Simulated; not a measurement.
The calculation used DFT PBE, scalar-relativistic, plane waves, PAW. All cells share a 420 eV cutoff and Γ-centred k meshes spaced about 0.3 Å⁻¹ or finer (0.25 for metals, 2π included). No spin polarisation.

All energies are static (0 K, no zero-point motion).

Compare these two cells of RuW2, each relaxed at this level.

A.

Space group P-3m1 (No. 164). a = 2.778 Å, b = 2.778 Å, c = 6.964 Å, α = 90.00°, β = 90.00°, γ = 120.00°
| atom | site | symmetry | x | y | z |
| --- | --- | --- | --- | --- | --- |
| Ru | 1a | -3m. | 0.0000 | 0.0000 | 0.0000 |
| W | 2d | 3m. | 0.6667 | 0.3333 | 0.3220 |

B.

Space group P6_3/mmc (No. 194). a = 2.785 Å, b = 2.785 Å, c = 13.831 Å, α = 90.00°, β = 90.00°, γ = 120.00°
```
atom  site  symmetry       x       y       z
  Ru    2c      -6m2  0.3333  0.6667  0.2500
   W    4f       3m. 0.3333  0.6667  0.5890
```

Question: Which would you expect to be lower, and how large is the difference?

Answer: They are level within the accuracy (3 meV/atom apart, with B the lower in these runs). A has Ru and W ordered on fcc sites, space group P-3m1 (No. 164), 15.5 Å³/atom and no gap on its mesh; B has the 2H molybdenite type, space group P6_3/mmc (No. 194), 15.5 Å³/atom and no gap. Counting all near atoms (those within 1.25 times the shortest distance at each site), A and B both have Ru 12, W 12. Even the lower one lies +0.21 eV/atom against the reference forms of the elements (uncorrected), so neither is stable at this level. Both come from trial cells of a structure search, whose lowest cell (P4/nmm, 15.7 Å³/atom) lies 92 meV/atom below the lower of the two.

The k mesh leaves some 4 meV/atom of noise in the energy of each metallic cell. Spin–orbit coupling, which can matter for W, is left out. Trial moments fell under 0.15 μB along the way in P-3m1 and P6_3/mmc; another start might hold them. Cells relaxed within their symmetry can be saddle points. Some candidate types were left out of the draw beforehand, so a known form may be missing.

Wall time of the runs with 3 to 6 atoms in the input, where recorded: PBE single point (2 runs), 13 to 27 s each; PBE cell relaxation (3 runs), 70 s to 4.3 min each. They ran on one thread of Intel Xeon at 2.5 GHz (Skylake/Cascade Lake). Launch command: `dft run input.yaml --threads 1 --pin off --max-ram 2560MiB --backend cpu --events-out ev --progress --plain --runs-dir out`. Each time covers all that its run computed. The hosts were shared, and the program was a development build.
